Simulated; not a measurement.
**Structure relaxation of Si₂S₅**

Method: DFT PBE, scalar-relativistic, plane waves, PAW. Cutoff 420 eV, Γ-centred k mesh, Gaussian smearing, no spin polarisation in the final step.

This is the end of a relaxation of cell and atoms.

```
Si S
1.0
     4.94846    0.00000    0.00000
     0.00000    4.82334    3.85398
     0.00000   -4.82334    3.85398
Si S
2 5
Direct
  0.50000 0.60560 0.96018
  0.50000 0.96018 0.60560
  0.00000 0.28223 0.63409
  0.00000 0.63409 0.28223
  0.00000 0.31672 0.31672
  0.24398 0.88394 0.88394
  0.75602 0.88394 0.88394
```

Formation energies are uncorrected and refer to the elements' standard structures at the same level.

What space group does it have?

Amm2 (No. 38). Conventional cell: a = 4.948 Å, b = 9.647 Å, c = 7.708 Å. Around Si lie 2 S at 2.27 Å; around S on Wyckoff site d (2 atoms of the primitive cell) lie 1 S at 2.02 Å; S on Wyckoff site a (1 atom of the primitive cell) is coordinated by 2 S at 2.02 Å; S on Wyckoff site c (2 atoms of the primitive cell) has 2 Si at 2.27 Å and 2 S at 2.41–2.53 Å.

What is its formation energy per atom?

0.33 eV/atom.

Is it a metal?

Yes, bands cross the Fermi level on the 8×6×6 mesh.

The final run used a 8×6×6 mesh on its 7-atom cell and 0.10 eV smearing. The k mesh leaves about 4 meV/atom of noise in metals. No dispersion correction is applied, so the spacing between layers, chains or molecules is poorly fixed, and with it the volume and density. The cell came from a trial start, so Si₂S₅ may not exist in this structure.

Cost: 2 runs of about 8.5 core-minutes in all, on Intel Xeon Platinum 8175M (Skylake/Cascade Lake) (shared hosts).